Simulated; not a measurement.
## B5C2: competing structures

The calculation used DFT PBE, scalar-relativistic, plane waves, PAW. Settings: cutoff 420 eV, Γ-centred meshes spaced at most about 0.3 Å⁻¹, and about 0.25 Å⁻¹ or finer for metals (2π included), Gaussian smearing. No spin polarisation.

Energies over the elements count from the elements' standard structures at the same level, with no fitted energy shifts.

All energies are static (0 K, no zero-point motion). Only the structures computed here compete, so a lower one can exist. Weakly bound directions are ill-defined at this level, which has no dispersion term (C2/m at 11.5 Å³/atom), and this can change margins and order among such cells. Kohn–Sham gaps at this level usually fall short of measured ones. In C2/m at 11.5 Å³/atom an odd number of electrons in the primitive cell allows no gap without spin; a larger cell or a magnetic state could open one. The reference form of C is held partly by dispersion forces, which this level lacks.

Invented guesses were relaxed alike, and ends that match in structure were merged. ΔE counts from the first row. Coordination counts B atoms around C (those within 1.25 times the shortest such distance or 1.15 times the sum of covalent radii; a slash parts the counts of unlike sites). The ends were matched against large subsets of the Crystallography Open Database and the Materials Project, so a missing match doesn't prove that a structure is unreported.

| # | reached from | type and space group | atoms | Å³/atom | coordination | ΔE (meV/atom) | gap on mesh (eV) | in databases |
| --- | --- | --- | --- | --- | --- | --- | --- | --- |
| 1 | a cell proposed by chemical analogy | C2/m (No. 12) | 14 | 6.9 | C 3/5 | 0 | 2.53 | no match |
| 2 | a cell proposed by chemical analogy | C2/m (No. 12) | 14 | 7.1 | C 2/5 | 21 | 0.95 | no match |
| 3 | Al2Te5 type (C2/m) | C2/m (No. 12) | 7 | 11.5 | C 4 | 438 | 0.00 | no match |

The lowest: Space group C2/m (No. 12), monoclinic, a = 8.198 Å, b = 5.520 Å, c = 4.755 Å, β = 116.1°. B on a site of symmetry 1 is surrounded by 2 C at 1.60–1.69 Å and 4 B at 1.74–1.84 Å; around B on a second site of symmetry 1 lie 5 B at 1.64–1.78 Å and 1 C at 1.81 Å; around B on a site of symmetry m lie 1 C at 1.62 Å, 2 B at 1.70 Å, 1 C at 1.76 Å and 2 B at 1.84 Å; around C on its first site lie 3 B at 1.60–1.62 Å and 1 C at 1.78 Å; around C on its second site lie 1 C at 1.53 Å and 5 B at 1.69–1.81 Å. Its energy over the elements is +0.030 eV/atom. The separate elements lie lower, so it is unstable against them. An observed structure of this formula, if there is one, may be missing.

```cif
data_structure
_symmetry_space_group_name_H-M 'P 1'
_symmetry_Int_Tables_number 1
_cell_length_a 4.9419
_cell_length_b 4.9419
_cell_length_c 4.7546
_cell_angle_alpha 111.423
_cell_angle_beta 111.423
_cell_angle_gamma 67.909
_cell_volume 96.60
loop_
_atom_site_label
_atom_site_type_symbol
_atom_site_fract_x
_atom_site_fract_y
_atom_site_fract_z
_atom_site_occupancy
B1 B 0.79429 0.31557 0.21353 1
B2 B 0.68442 0.20570 0.78647 1
B3 B 0.20570 0.68442 0.78647 1
B4 B 0.31557 0.79429 0.21353 1
B5 B 0.67079 0.99345 0.00637 1
B6 B 0.32921 0.00655 0.99363 1
B7 B 0.99345 0.67079 0.00637 1
B8 B 0.00655 0.32921 0.99363 1
B9 B 0.79042 0.79042 0.67679 1
B10 B 0.20958 0.20958 0.32321 1
C1 C 0.57905 0.57905 0.41845 1
C2 C 0.42095 0.42095 0.58155 1
C3 C 0.99944 0.99944 0.33844 1
C4 C 0.00056 0.00056 0.66156 1
```

The second: Space group C2/m (No. 12), monoclinic, a = 8.275 Å, b = 5.514 Å, c = 4.985 Å, β = 119.4°. B on a site of symmetry 1 has 1 C at 1.59 Å, 4 B at 1.73–1.82 Å and 1 C at 1.77 Å; around B on a second site of symmetry 1 lie 5 B at 1.65–1.80 Å and 1 C at 1.69 Å; B on a site of symmetry m is surrounded by 5 B at 1.65–1.77 Å and 1 C at 1.75 Å; C on its first site has 1 C at 1.53 Å and 2 B at 1.59 Å; 1 more site not described. Counting B atoms around C, the first has C 3/5 and the second has C 2/5. The first holds B–B nets (shortest 1.64 Å) and C–C pairs (shortest 1.53 Å); the second holds B–B bonds in all directions (shortest 1.65 Å) and C–C pairs (shortest 1.53 Å). Cells relaxed within their symmetry can be saddle points.

Space group C2/m (No. 12). a = 8.275 Å, b = 5.514 Å, c = 4.985 Å, α = 90.00°, β = 119.35°, γ = 90.00°
```csv
atom,site,symmetry,x,y,z
B,8j,1,0.0599,0.2628,0.2093
B,8j,1,0.3324,0.6629,0.0040
B,4i,m,0.4966,0.5000,0.3314
C,4i,m,0.1050,0.5000,0.4161
C,4i,m,0.3000,0.5000,0.6939
```

Some candidate types were left out of the draw beforehand, so a known form may be missing.
